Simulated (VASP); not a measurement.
# BN: vacuum levels of a slab or layer

BN, sheet, 2 atoms in the cell. PBE; PAW potentials N, B (PBE set).

Vacuum (Å): 25; k-point spacing in the plane (1/Å): 0.13; In-plane mesh in multiples of three: yes; Dipole correction: yes; Starting cell: layer relaxed first with the same functional.

## Input

INCAR:
```
SYSTEM = BN
PREC = Accurate
ENCUT = 725
EDIFF = 1E-7
ISMEAR = 0
SIGMA = 0.05
LREAL = .False.
LASPH = .True.
ALGO = Normal
NELM = 120
LWAVE = .False.
LCHARG = .False.
GGA = PE
KPAR = 4
LVHAR = .True.
LVACPOTAV = .True.
LDIPOL = .True.
IDIPOL = 3
DIPOL = 0.5 0.5 0.5
AMIN = 0.01
```

KPOINTS:
```
Automatic mesh
0
Gamma
  24 24 1
  0 0 0
```

POSCAR:
```
BN
1.0
    2.5124399597      0.0000000000      0.0000000000
   -1.2562199798      2.1758368306      0.0000000000
    0.0000000000      0.0000000000     25.0000000000
N B
1 1
Direct
    0.0000000000      0.0000000000      0.5000000000
    0.3333333334      0.6666666666      0.5000000000
```

Commands:
```
cat potpaw_PBE.64/N/POTCAR potpaw_PBE.64/B/POTCAR > POTCAR
mpirun -np 4 vasp_std > vasp.out
```

## Result

- Ionisation potential, upper and lower face (eV): 5.82, 5.82
- Electron affinity, upper and lower face (eV): 1.16, 1.16
- Gap on the mesh (eV): 4.66

Ionisation potential: 5.82 eV on both faces.

Electron affinity: 1.16 eV on both faces.

Limits: Band edges are those on the mesh, and even and odd meshes hold different points.

VASP 6.6.1 took 90 s on 4 cores (Intel Xeon 6975P-C (Granite Rapids)), a shared host.
